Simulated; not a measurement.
One element of this relaxed crystal is hidden as X:

```
cell (Å)
  3.973 0.000 0.000
  0.000 3.973 0.000
  0.000 0.000 3.973
  Sr 0.0000 0.0000 0.0000
  X 0.5000 0.5000 0.5000
```

All-electron LAPW under r²SCAN, scalar-relativistic and without spin polarisation, finds it within 0.04 GPa of zero pressure, with a formation energy of -0.59 eV/atom from the elements, no gap and, on PAW files, a Bader charge of -1.31 e on X. The structure needn't be the ground state.

Q: Which element is X?

A: Hg, which makes the crystal SrHg. Other candidates weren't computed, and some may come near.

Run times: of two timed runs behind this (inputs of 2 atoms), the shorter needed 10 s of wall time and the longer 13 s, on one thread of AMD EPYC 9R45 (Zen 5). The hosts were shared, so the times are rough. The program was a development build.
